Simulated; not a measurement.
The calculation used an electronic-structure code, DFT PBE, scalar-relativistic, plane waves, PAW. All cells share a 420 eV cutoff and Γ-centred k meshes spaced at most about 0.3 Å⁻¹ (about 0.25 or finer for metals, 2π included). No spin polarisation in the final relaxations.

Formation energies are uncorrected and refer to the elements' standard structures at the same level (N₂ as a molecule).

A relaxed structure of ZrTi3N4 has 10.33 Å³/atom, −1.65 eV/atom against the elements, no gap on its mesh:

```
Zr Ti N
1.0
     4.35628    0.00000    0.00000
     0.00000    4.35628    0.00000
     0.00000    0.00000    4.35628
Zr Ti N
1 3 4
Direct
  0.50000 0.50000 0.50000
  0.00000 0.00000 0.50000
  0.50000 0.00000 0.00000
  0.00000 0.50000 0.00000
  0.50000 0.50000 0.00000
  0.00000 0.50000 0.50000
  0.50000 0.00000 0.50000
  0.00000 0.00000 0.00000
```

Q: Predict cell, energy and gap of TaTi3N4 with the same space group and Wyckoff sites.

A: TaTi3N4 has a = 4.297 Å: 9.91 Å³/atom, −1.52 eV/atom against the elements, no gap on its mesh. The volume per atom changes by -4.1 % and the formation energy by +0.13 eV/atom (from unrounded values). Covalent radii: Zr 1.75 Å, Ta 1.70 Å; electronegativities 1.33 and 1.50. The cell follows the size of the atom. Around Ti lie 6 N at 2.15 Å, 4 Ta at 3.04 Å and 8 Ti at 3.04 Å; around Ta lie 6 N at 2.15 Å and 12 Ti at 3.04 Å; around N on a site of symmetry 4/mmm lie 2 Ta at 2.15 Å and 4 Ti at 2.15 Å; N on a site of symmetry m-3m is surrounded by 6 Ti at 2.15 Å.

```cif
data_structure
_symmetry_space_group_name_H-M 'P 1'
_symmetry_Int_Tables_number 1
_cell_length_a 4.2966
_cell_length_b 4.2966
_cell_length_c 4.2966
_cell_angle_alpha 90.000
_cell_angle_beta 90.000
_cell_angle_gamma 90.000
_cell_volume 79.32
loop_
_atom_site_label
_atom_site_type_symbol
_atom_site_fract_x
_atom_site_fract_y
_atom_site_fract_z
_atom_site_occupancy
Ti1 Ti 0.00000 0.00000 0.50000 1
Ti2 Ti 0.50000 0.00000 0.00000 1
Ti3 Ti 0.00000 0.50000 0.00000 1
Ta1 Ta 0.50000 0.50000 0.50000 1
N1 N 0.50000 0.50000 0.00000 1
N2 N 0.00000 0.50000 0.50000 1
N3 N 0.50000 0.00000 0.50000 1
N4 N 0.00000 0.00000 0.00000 1
```

The two cells were relaxed from separate starts that ended on the same group and sites; neither need be the stable form of its compound. These runs have no spin–orbit coupling, which can matter for Ta. Cells relaxed within their symmetry can be saddle points.

Cost: of two of the runs behind this (PBE cell relaxation; inputs of 8 atoms), the shorter took 20 s of wall time and the longer 48 s, on one thread of Intel Xeon 6975P-C (Granite Rapids) or Intel Xeon Platinum 8259CL (Skylake/Cascade Lake). Launch command: `dft run input.yaml --threads 1 --pin off --max-ram 2560MiB --backend cpu --events-out ev --progress --plain --runs-dir out`. The hosts were shared, and the program was a development build.
